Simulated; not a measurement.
## 5 guesses for LaAl₂N₃ and where they end

Theory: DFT PBE, scalar-relativistic, plane waves, PAW. All cells share a 420 eV cutoff and Γ-centred k meshes spaced at most about 0.3 Å⁻¹ (about 0.25 or finer for metals, 2π included). No spin polarisation in the final relaxations.

Each guess was relaxed in cell and atoms at zero pressure, within the symmetry of its start. All energies are static (0 K, no zero-point motion). Coordination counts N atoms around Al and La (those within 1.25 times the shortest such distance or 1.15 times the sum of covalent radii; a plus sign parts nearer from farther groups; a slash parts the counts of unlike sites).

```
guess      made from  start group  V start (Å³/atom)  end group  V end (Å³/atom)  coordination at the end  gap on mesh (eV)  E over the lowest end (meV/atom)
    1   K3BrCl2 type        P-3m1               15.2      P-3m1             11.4               La 6, Al 6                 0                                 0
    2    random cell         P4mm               15.0       P4mm             18.0           La 4+4, Al 4/5                 0                                19
    3    random cell         P4mm               18.4       P4mm             15.8             La 4, Al 1+2                 0                               667
    4  Ce2FeRu3 type         R-3m               14.5       R-3m             20.5               La 6, Al 3                 0                               503
    5   CaB2Rh3 type       P6/mmm               15.1          ?                ?                        ?                 ?                                 ?
```

Guess 5 as it starts:

```cif
data_structure
_symmetry_space_group_name_H-M 'P6/mmm'
_symmetry_Int_Tables_number 191
_cell_length_a 5.8527
_cell_length_b 5.8527
_cell_length_c 3.0619
_cell_angle_alpha 90.000
_cell_angle_beta 90.000
_cell_angle_gamma 120.000
_cell_volume 90.83
loop_
_atom_site_label
_atom_site_type_symbol
_atom_site_symmetry_multiplicity
_atom_site_Wyckoff_symbol
_atom_site_fract_x
_atom_site_fract_y
_atom_site_fract_z
_atom_site_occupancy
La1 La 1 b 0.00000 0.00000 0.50000 1
Al1 Al 2 d 0.66667 0.33333 0.50000 1
N1 N 3 f 0.50000 0.50000 0.00000 1
```

Question: Fill in the missing row: what does this guess relax into, and where does it rank?

Answer: It ends in space group P6/mmm (No. 191), with a = 5.366 Å, c = 2.768 Å, 11.5 Å³/atom and no gap. It lies 0.47 eV/atom over the lowest end, above guess 2 and below guess 4. Counting N atoms around Al and La, this end has La 12, Al 6 and the lowest (guess 1) has La 6, Al 6.

```cif
data_structure
_symmetry_space_group_name_H-M 'P6/mmm'
_symmetry_Int_Tables_number 191
_cell_length_a 5.3663
_cell_length_b 5.3663
_cell_length_c 2.7684
_cell_angle_alpha 90.000
_cell_angle_beta 90.000
_cell_angle_gamma 120.000
_cell_volume 69.04
loop_
_atom_site_label
_atom_site_type_symbol
_atom_site_symmetry_multiplicity
_atom_site_Wyckoff_symbol
_atom_site_fract_x
_atom_site_fract_y
_atom_site_fract_z
_atom_site_occupancy
La1 La 1 b 0.00000 0.00000 0.50000 1
Al1 Al 2 d 0.66667 0.33333 0.50000 1
N1 N 3 f 0.50000 0.50000 0.00000 1
```

The zero of energy is the elements' standard structures at the same level (N₂ as a molecule); no fitted shifts are applied.

Question: Is the lowest end bound against the elements?

Answer: Yes: its formation energy is −0.80 eV/atom. Whether it is stable depends on the other phases of the system, which aren't compared here.

Weakly bound directions are ill-defined at this level, which has no dispersion term (P4mm at 18.0 Å³/atom), and this can change margins and order among such cells. The zero gap of P-3m1, P4mm at 18.0 Å³/atom may come from the functional, which often closes small gaps, or the cell may be a true semimetal. Cells relaxed within their symmetry can be saddle points. A lower structure may well exist outside this small set. Some types were kept out of the candidates beforehand, so the set may lack a known form.

Timing: 5 of the runs behind this (PBE cell relaxation; inputs of 6 atoms) took 43 s to 3.4 min of wall time each (median 69 s), on one thread of Intel Xeon Platinum 8488C (Sapphire Rapids). Launch command: `dft run input.yaml --threads 1 --pin off --max-ram 2560MiB --backend cpu --events-out ev --progress --plain --runs-dir out`. The hosts were shared, so the times are rough. The program was a development build.
